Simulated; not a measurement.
## InP (zincblende): gap against strain (xy shear, engineering strain (angle))

InP in the zincblende structure, relaxed with r2SCAN in a PAW code, then strained (xy shear, engineering strain (angle); angles, axes as in the cell below) with the atoms relaxed again within the symmetry that is left. The symmetry is F-43m (No. 216, cubic); conventional cell a = 5.908 Å, 25.77 Å³ an atom. In has 4 P at 2.56 Å; P has 4 In at 2.56 Å. The values are computed, spin-unpolarised, and not measurements.

```xyz
2
Lattice="0.0000 2.9538 2.9538 2.9538 0.0000 2.9538 2.9538 2.9538 0.0000" Properties=species:S:1:pos:R:3 pbc="T T T"
In    0.0000    0.0000    0.0000
P     1.4769    1.4769    1.4769
```

Gaps are the least over each mesh (PBE 8×8×8, r2SCAN 8×8×8, HSE06 6×6×6 when unstrained) and the special points, which keep their unstrained names; stress is the change from the unstrained cell, compression positive.

```tsv
strain (%)	gap, PBE (eV)	gap, r2SCAN (eV)	gap, HSE06 (eV)	edges, HSE06	xy stress, r2SCAN (GPa)	energy rise, r2SCAN (meV/atom)
-3.11	0.473	0.904	1.236	Γ	+1.43	3.6
-2.46	0.499	0.933	1.265	Γ	+1.13	2.2
0.0	0.586	1.026	1.357	Γ	0.00	0.0
+0.5	0.569	1.009	1.340	Γ	-0.22	0.1
+2.54	0.496	0.930	1.261	Γ	-1.17	2.4
+4.52	0.411	0.836	1.167	Γ	-2.08	7.5
```

Task: Estimate the row for a strain of +0.38 %.

Result:
```tsv
strain (%)	gap, PBE (eV)	gap, r2SCAN (eV)	gap, HSE06 (eV)	edges, HSE06	xy stress, r2SCAN (GPa)	energy rise, r2SCAN (meV/atom)
+0.38	0.573	1.013	1.344	Γ	-0.17	0.1
```

Spin-orbit coupling is left out, which matters wherever the heavy atoms make up the band edges.

The meshes of the hybrids are coarse, so their gaps aren't converged to the digits shown.

Wall times with 2 atoms in the input: PBE single point (7 runs), 1.8 to 5.2 s each; r2SCAN single point (7 runs), 4.5 to 10 s each; HSE06 single point (7 runs), 38 s to 2.1 min each. They ran on 4 threads of Intel Xeon at 2.5 GHz (Skylake/Cascade Lake), where recorded. The times give a sense of scale, and aren't a controlled comparison. Some hosts were shared with other jobs. The program was a development build.
